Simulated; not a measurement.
**How far is this LaC₂ from the hull?**

All numbers below come from DFT PBE, scalar-relativistic, plane waves, PAW. All cells share a 420 eV cutoff and Γ-centred k meshes spaced about 0.3 Å⁻¹ or finer (0.25 for metals, 2π included). No spin polarisation.

Energies over the elements count from the elements' standard structures at the same level, with no fitted energy shifts.

Temperature and zero-point effects are left out. The k mesh leaves some 4 meV/atom of noise in the energy of each metallic cell. In I4/mmm an odd number of electrons in the primitive cell allows no gap without spin; a larger cell or a magnetic state could open one. The reference form of C is held partly by dispersion forces, which this level lacks.

The competitors are the elements and 2 reference phases of this chemical system (from databases or known types: La2C3, LaC2), relaxed at the same level; other known phases may be missing.

The candidate was reached from: random cell.

```cif
data_structure
_symmetry_space_group_name_H-M 'C2/c'
_symmetry_Int_Tables_number 15
_cell_length_a 6.8486
_cell_length_b 4.4061
_cell_length_c 7.1163
_cell_angle_alpha 90.000
_cell_angle_beta 105.309
_cell_angle_gamma 90.000
_cell_volume 207.12
loop_
_atom_site_label
_atom_site_type_symbol
_atom_site_symmetry_multiplicity
_atom_site_Wyckoff_symbol
_atom_site_fract_x
_atom_site_fract_y
_atom_site_fract_z
_atom_site_occupancy
La1 La 4 e 0.50000 0.69732 0.25000 1
C1 C 8 f 0.29469 0.13567 0.05012 1
```

Q: Where does it stand against these competitors?

A: Too close to call. Its formation energy is -0.166 eV/atom. The lowest competing phase at this composition is this:

```csv
phase,space group,source,share of atoms,ΔE_f (eV/atom)
LaC2,I4/mmm (No. 139),Materials Project,1.0000,-0.161
```

The candidate lies level with this phase within the noise. The candidate matches no cell in the subsets of the Crystallography Open Database and the Materials Project at hand. It holds C–C pairs (shortest 1.29 Å).
